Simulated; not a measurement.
Level of theory: DFT PBE, scalar-relativistic, plane waves, PAW. Settings: cutoff 420 eV, Γ-centred meshes spaced at most about 0.3 Å⁻¹, and about 0.25 Å⁻¹ or finer for metals (2π included), Gaussian smearing. No spin polarisation.

All energies are static (0 K, no zero-point motion).

**Question.** Order these relaxed structures of Bi2Te5 by energy, lowest first, with the energy over the lowest of them.
A.

```cif
data_structure
_symmetry_space_group_name_H-M 'R-3m:H'
_symmetry_Int_Tables_number 166
_cell_length_a 4.6329
_cell_length_b 4.6329
_cell_length_c 41.0414
_cell_angle_alpha 90.000
_cell_angle_beta 90.000
_cell_angle_gamma 120.000
_cell_volume 762.88
loop_
_atom_site_label
_atom_site_type_symbol
_atom_site_symmetry_multiplicity
_atom_site_Wyckoff_symbol
_atom_site_fract_x
_atom_site_fract_y
_atom_site_fract_z
_atom_site_occupancy
Bi1 Bi 6 c 0.00000 0.00000 0.24420 1
Te1 Te 6 c 0.33333 0.66667 0.29153 1
Te2 Te 6 c 0.00000 0.00000 0.12730 1
Te3 Te 3 a 0.00000 0.00000 0.00000 1
```

B.

```cif
data_structure
_symmetry_space_group_name_H-M 'I4/m'
_symmetry_Int_Tables_number 87
_cell_length_a 8.1614
_cell_length_b 8.1614
_cell_length_c 8.1354
_cell_angle_alpha 90.000
_cell_angle_beta 90.000
_cell_angle_gamma 90.000
_cell_volume 541.88
loop_
_atom_site_label
_atom_site_type_symbol
_atom_site_symmetry_multiplicity
_atom_site_Wyckoff_symbol
_atom_site_fract_x
_atom_site_fract_y
_atom_site_fract_z
_atom_site_occupancy
Bi1 Bi 4 d 0.50000 0.00000 0.25000 1
Te1 Te 8 h 0.20966 0.69273 0.00000 1
Te2 Te 2 a 0.00000 0.00000 0.00000 1
```

C.

```cif
data_structure
_symmetry_space_group_name_H-M 'R-3m:H'
_symmetry_Int_Tables_number 166
_cell_length_a 4.6551
_cell_length_b 4.6551
_cell_length_c 38.3536
_cell_angle_alpha 90.000
_cell_angle_beta 90.000
_cell_angle_gamma 120.000
_cell_volume 719.76
loop_
_atom_site_label
_atom_site_type_symbol
_atom_site_symmetry_multiplicity
_atom_site_Wyckoff_symbol
_atom_site_fract_x
_atom_site_fract_y
_atom_site_fract_z
_atom_site_occupancy
Bi1 Bi 6 c 0.33333 0.66667 0.09425 1
Te1 Te 3 a 0.00000 0.00000 0.00000 1
Te2 Te 6 c 0.66667 0.33333 0.04504 1
Te3 Te 6 c 0.00000 0.00000 0.13630 1
```

**Answer.** C (0 meV/atom), A (15 meV/atom), B (61 meV/atom). Forms: C R-3m; A R-3m; B I4/m. Counting Te atoms around Bi (those within 1.25 times the shortest such distance or 1.15 times the sum of covalent radii): C has Bi 6; A has Bi 6; B has Bi 4. B holds Te–Te units of three or more atoms (shortest 3.04 Å) (bonds between like non-metal atoms; other contacts aren't counted). All come from invented guesses.

For metals, differences of a few meV/atom aren't resolved. No dispersion correction is applied, so the spacing and binding between layers, chains or molecules are poorly described (R-3m at 34.3 Å³/atom, R-3m at 36.3 Å³/atom), and this can change margins and order among such cells. These runs have no spin–orbit coupling, which can matter for Bi and Te. Cells relaxed within their symmetry can be saddle points. Some types were kept out of the candidates beforehand, so the set may lack a known form.
